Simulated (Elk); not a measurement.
**Band table of Ge (bcc type)**

```
cell (Å)
  -1.6810 1.6810 1.6810
  1.6810 -1.6810 1.6810
  1.6810 1.6810 -1.6810
atom  nuclear charge  fractional position
  1  32.00  0.0000 0.0000 0.0000
```

The cell is a prototype at a set volume, not relaxed; it needn't be the stable phase.

Level of theory: DFT with PBE, scalar-relativistic, in Elk 11.2.3 (with local patches); a Γ-centred 16×16×16 k mesh, Fermi–Dirac smearing of 0.054 eV, R·Kmax = 7.5, lmax = 8, sphere radii Ge 2.60 bohr, no spin polarisation. all-electron APW+lo with Dirac cores.

Elk's basis wasn't converged run by run.

Path points, in fractions of the reciprocal vectors: Γ (0.000, 0.000, 0.000), H (0.500, -0.500, 0.500), N (0.000, 0.000, 0.500), P (0.250, 0.250, 0.250). The distance column jumps between branches of the path. Levels in eV from the Fermi level; bands 1 to 11, counted from the lowest band of the run. The gap is zero.

```
# k(1/Å) point b1 b2 b3 b4 b5 b6 b7 b8 b9 b10 b11
0.000 Γ -24.71 -24.71 -24.71 -24.63 -24.63 -13.07 9.16 9.16 9.16 14.84 14.84
0.187 - -24.71 -24.71 -24.71 -24.63 -24.62 -12.94 8.50 8.63 8.63 14.66 14.66
0.374 - -24.70 -24.70 -24.70 -24.63 -24.62 -12.54 7.06 7.34 7.34 12.67 14.73
0.561 - -24.69 -24.69 -24.68 -24.64 -24.63 -11.88 5.45 5.79 5.79 10.69 15.27
0.748 - -24.68 -24.68 -24.67 -24.66 -24.63 -10.97 3.94 4.27 4.27 8.99 16.19
0.934 - -24.67 -24.66 -24.66 -24.65 -24.65 -9.80 2.63 2.90 2.90 7.57 17.31
1.121 - -24.69 -24.66 -24.64 -24.64 -24.63 -8.40 1.54 1.74 1.74 6.42 14.11
1.308 - -24.70 -24.69 -24.62 -24.62 -24.61 -6.79 0.69 0.81 0.81 5.53 10.80
1.495 - -24.71 -24.71 -24.60 -24.60 -24.60 -5.05 0.09 0.13 0.13 4.90 7.81
1.682 - -24.72 -24.72 -24.59 -24.59 -24.59 -3.43 -0.28 -0.28 -0.28 4.53 5.44
1.869 H -24.72 -24.72 -24.58 -24.58 -24.58 -2.63 -0.42 -0.42 -0.42 4.40 4.40
2.058 - -24.72 -24.72 -24.59 -24.59 -24.58 -3.32 -0.97 -0.28 0.27 4.79 5.22
2.246 - -24.71 -24.71 -24.61 -24.60 -24.58 -4.45 -2.05 0.14 1.37 5.98 7.09
2.435 - -24.70 -24.69 -24.65 -24.62 -24.58 -5.48 -3.13 0.82 2.43 7.83 9.48
2.624 - -24.69 -24.68 -24.67 -24.63 -24.58 -6.32 -4.03 1.73 3.52 9.99 12.26
2.813 - -24.71 -24.69 -24.65 -24.63 -24.57 -6.93 -4.70 2.80 4.72 11.28 12.33
3.002 - -24.73 -24.70 -24.63 -24.63 -24.57 -7.30 -5.11 3.87 5.98 10.32 10.46
3.190 N -24.74 -24.70 -24.63 -24.63 -24.57 -7.42 -5.24 4.40 6.77 9.45 9.67
3.379 - -24.74 -24.70 -24.63 -24.63 -24.58 -8.38 -4.02 4.54 6.87 9.57 9.79
3.568 - -24.73 -24.70 -24.63 -24.63 -24.60 -9.75 -1.90 4.96 7.16 9.95 10.17
3.757 - -24.73 -24.70 -24.64 -24.63 -24.63 -10.93 0.52 5.64 7.61 10.60 10.80
3.946 - -24.72 -24.70 -24.66 -24.63 -24.62 -11.86 3.13 6.55 8.14 11.52 11.69
4.134 - -24.71 -24.70 -24.68 -24.63 -24.62 -12.53 5.78 7.62 8.66 12.76 12.80
4.323 - -24.71 -24.71 -24.70 -24.63 -24.63 -12.93 8.10 8.66 9.03 14.06 14.22
4.512 Γ -24.71 -24.71 -24.71 -24.63 -24.63 -13.07 9.16 9.16 9.16 14.84 14.84
4.702 - -24.71 -24.71 -24.70 -24.63 -24.63 -12.93 8.04 8.85 8.85 14.14 14.14
4.893 - -24.71 -24.71 -24.68 -24.63 -24.63 -12.52 5.91 7.77 7.77 13.40 13.40
5.083 - -24.71 -24.71 -24.65 -24.63 -24.63 -11.84 3.71 6.09 6.09 13.54 13.54
5.274 - -24.71 -24.71 -24.63 -24.63 -24.63 -10.89 1.67 4.27 4.27 14.30 14.30
5.464 - -24.71 -24.71 -24.63 -24.63 -24.61 -9.69 -0.10 2.54 2.54 15.47 15.47
5.654 - -24.70 -24.70 -24.63 -24.63 -24.61 -8.28 -1.54 1.01 1.01 16.94 16.94
5.845 - -24.69 -24.69 -24.63 -24.63 -24.63 -6.81 -2.50 -0.30 -0.30 18.64 18.64
6.035 - -24.68 -24.68 -24.65 -24.62 -24.62 -5.82 -2.41 -1.35 -1.35 20.38 20.38
6.130 P -24.67 -24.67 -24.67 -24.62 -24.62 -5.72 -1.78 -1.78 -1.78 21.08 21.08
6.226 - -24.68 -24.66 -24.66 -24.63 -24.63 -5.78 -2.15 -2.15 -0.87 19.81 21.36
6.416 - -24.71 -24.65 -24.65 -24.63 -24.63 -6.00 -2.68 -2.68 1.44 16.79 19.66
6.606 - -24.72 -24.65 -24.65 -24.62 -24.62 -6.11 -2.94 -2.94 4.02 13.86 16.65
6.797 - -24.71 -24.66 -24.66 -24.61 -24.61 -6.00 -2.92 -2.92 6.29 11.72 13.68
6.987 - -24.69 -24.68 -24.68 -24.60 -24.60 -5.67 -2.65 -2.65 6.22 10.96 10.96
7.178 - -24.69 -24.69 -24.65 -24.59 -24.59 -5.09 -2.15 -2.15 4.31 8.55 8.55
7.368 - -24.71 -24.71 -24.62 -24.59 -24.59 -4.28 -1.47 -1.47 2.28 6.52 6.52
7.559 - -24.72 -24.72 -24.59 -24.59 -24.59 -3.30 -0.76 -0.76 0.52 5.02 5.02
7.749 H -24.72 -24.72 -24.58 -24.58 -24.58 -2.63 -0.42 -0.42 -0.42 4.40 4.40
9.367 P -24.67 -24.67 -24.67 -24.62 -24.62 -5.72 -1.78 -1.78 -1.78 21.08 21.08
9.461 - -24.68 -24.67 -24.66 -24.63 -24.62 -5.79 -2.43 -1.65 -1.08 20.11 20.58
9.648 - -24.70 -24.67 -24.63 -24.63 -24.63 -6.25 -3.53 -0.70 0.52 17.86 17.87
9.835 - -24.72 -24.69 -24.63 -24.63 -24.61 -6.77 -4.36 0.81 2.35 14.75 15.24
10.022 - -24.73 -24.69 -24.63 -24.63 -24.59 -7.18 -4.92 2.56 4.35 11.90 12.53
10.208 - -24.74 -24.70 -24.63 -24.63 -24.58 -7.39 -5.21 4.11 6.31 9.80 10.17
10.302 N -24.74 -24.70 -24.63 -24.63 -24.57 -7.42 -5.24 4.40 6.77 9.45 9.67
```

Run time: the Elk run behind this took 16 s of wall time on one thread of Intel Xeon Platinum 8488C (Sapphire Rapids). Launch command: `OMP_NUM_THREADS=1 elk`. The host was shared with other jobs, which can slow a run.
